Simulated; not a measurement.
Method: DFT PBE, scalar-relativistic, plane waves, PAW, and for the lanthanide a 4f-in-core norm-conserving potential. Settings: cutoff 690 eV, Γ-centred meshes spaced at most about 0.3 Å⁻¹, and about 0.25 Å⁻¹ or finer for metals (2π included), Gaussian smearing. No spin polarisation.

These are static total energies at zero pressure.

Two relaxed structures of TbO:

A.

Space group Cmcm (No. 63). a = 3.271 Å, b = 13.295 Å, c = 3.258 Å, α = 90.00°, β = 90.00°, γ = 90.00°
```tsv
atom	site	symmetry	x	y	z
Tb	4c	m2m	0.5000	0.3574	0.7500
O	4c	m2m	0.5000	0.1810	0.7500
```

B.

Space group P-6m2 (No. 187). a = 3.286 Å, b = 3.286 Å, c = 3.124 Å, α = 90.00°, β = 90.00°, γ = 120.00°
```json
{"atom": "Tb", "site": "1e", "symmetry": "-6m2", "x": "0.6667", "y": "0.3333", "z": "0.0000"}
{"atom": "O", "site": "1b", "symmetry": "-6m2", "x": "0.0000", "y": "0.0000", "z": "0.5000"}
```

Question: Which would you expect to be lower, and how large is the difference?

Answer: A is lower, by 234 meV/atom. A has space group Cmcm (No. 63), 17.7 Å³/atom and no gap on its mesh; B has the tungsten carbide type, space group P-6m2 (No. 187), 14.6 Å³/atom and no gap. Counting O atoms around Tb (those within 1.25 times the shortest such distance or 1.15 times the sum of covalent radii, 1.27 where that leaves under three), A has Tb 5 and B has Tb 6. The lower one is the more open, so pressure narrows the difference. In A, Tb is surrounded by 5 O at 2.35–2.36 Å; O has 5 Tb at 2.35–2.36 Å. In B, Tb has 6 O at 2.46 Å; O is surrounded by 6 Tb at 2.46 Å. Both come from invented guesses. The lowest form computed isn't among them: it has the rock salt type, space group Fm-3m (No. 225), 14.2 Å³/atom and lies 29 meV/atom below the best shown.

In P-6m2 an odd number of valence electrons (the lanthanide is held trivalent, its 4f shell in the core) allows no gap without spin; another valence of the lanthanide, a larger cell or a magnetic state could open one. Cells relaxed within their symmetry can be saddle points. Some candidate types were left out of the draw beforehand, so a known form may be missing.

The lanthanide is trivalent by construction, without f bands, f moments or other valences.
